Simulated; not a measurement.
**SnGe: computed properties**

These are results of DFT PBE, scalar-relativistic, plane waves, PAW, not measurements.

Plane waves to 420 eV, a k mesh through Γ of 12×12×12 on the computed 4-atom cell and Gaussian smearing (0.10 eV); no spin polarisation.

The structure is relaxed at this level of theory with its symmetry kept, and needn't be the ground state of this composition.

```yaml
crystal:
  lattice:
    - [2.19806, 1.26905, 7.18296]
    - [-2.19806, 1.26905, 7.18296]
    - [0.00000, -2.53810, 7.18296]
  atoms:
    - { symbol: Sn, position: [0.43313, 0.43313, 0.43313] }
    - { symbol: Sn, position: [0.56687, 0.56687, 0.56687] }
    - { symbol: Ge, position: [0.05798, 0.05798, 0.05798] }
    - { symbol: Ge, position: [0.94202, 0.94202, 0.94202] }
```

| Item | Value |
| --- | --- |
| Space group | R-3m (No. 166) |
| Volume per atom | 30.05 Å³ |
| Formation energy from the elements' standard states (uncorrected) | +0.025 eV/atom |
| Kohn–Sham band gap | none (metal) |
| Density of states at the Fermi level | 0.1 states/eV per cell |
| Orbital (Löwdin) character within 0.5 eV of the Fermi level | Ge 4p 42 %, Sn 5p 41 %, Ge 4s 8 %, Sn 5s 7 % |
| Bulk modulus | 45 GPa |
| Its pressure derivative | 4.8 |
| Bader charge by site (e) | Sn (2 in the cell) 0.23, Ge (2 in the cell) -0.23 |

The cell was found from a proposed guess, not taken from experiment. Löwdin shares on free-atom orbitals overweight diffuse shells.

Wall times with 4 atoms in the input, where recorded: PBE cell relaxation (2 runs), 18 s to 3.7 min each; PBE single point, 2.6 min. They ran on one thread of Intel Xeon at 2.7 GHz. Launch command: `dft run input.yaml --threads 1 --pin off --max-ram 2560MiB --backend cpu --events-out ev --progress --plain --runs-dir out`. Each time covers all that its run computed. The hosts were shared with other jobs. The program was a development build.
